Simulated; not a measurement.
**Kick test of a cell of MgZn2O3**

The cell was found from a structure generator's guess, not taken from experiment.

Level of theory: DFT PBE, scalar-relativistic, plane waves, PAW. Plane waves to 420 eV, a k mesh through Γ of 12×12×4 on the computed 6-atom cell and Gaussian smearing (0.02 eV); no spin polarisation.

The cell below (6 atoms, space group P3m1 (No. 156)) is relaxed within its symmetry.

```xyz
6
Lattice="3.2676 0.0000 0.0000 -1.6338 2.8298 0.0000 0.0000 0.0000 7.9645" Properties=species:S:1:pos:R:3 pbc="T T T"
Mg    0.0000    1.8865    2.6318
Zn    0.0000    0.0000    0.0148
Zn    1.6338    0.9433    5.3091
O     0.0000    0.0000    2.0125
O     1.6338    0.9433    7.3072
O     0.0000    1.8865    4.6269
```

For the test a repeat of it with 12 atoms (edges 3.27, 3.27, 15.93 Å) was strained at random (σ = 1.5 % a component), the atoms were moved at random (σ = 0.10 Å), and all was relaxed again on a coarse 6×6×1 mesh (in the run’s order of axes) with 0.10 eV smearing, with no symmetry imposed.

**Question.** What happens?

**Answer.** It returns, within 1 meV/atom of the unmoved cell on that mesh and with the same symmetry when read at 0.1 Å (Cm at 0.01 Å, so small strains and shifts remain). No instability shows in this cell; modes of other wave vectors, which need another repeat, aren't tested.

Wall times, where recorded: PBE single point (12 atoms), 11 s; PBE cell relaxation (2 runs, 6 to 12 atoms), 2.3 to 3.3 min each. They ran on one thread of AMD EPYC (Zen 3). Launch command: `dft run input.yaml --threads 1 --pin off --max-ram 2560MiB --backend cpu --events-out ev --progress --plain --runs-dir out`. Each time covers all that its run computed. The hosts were shared, and the program was a development build.
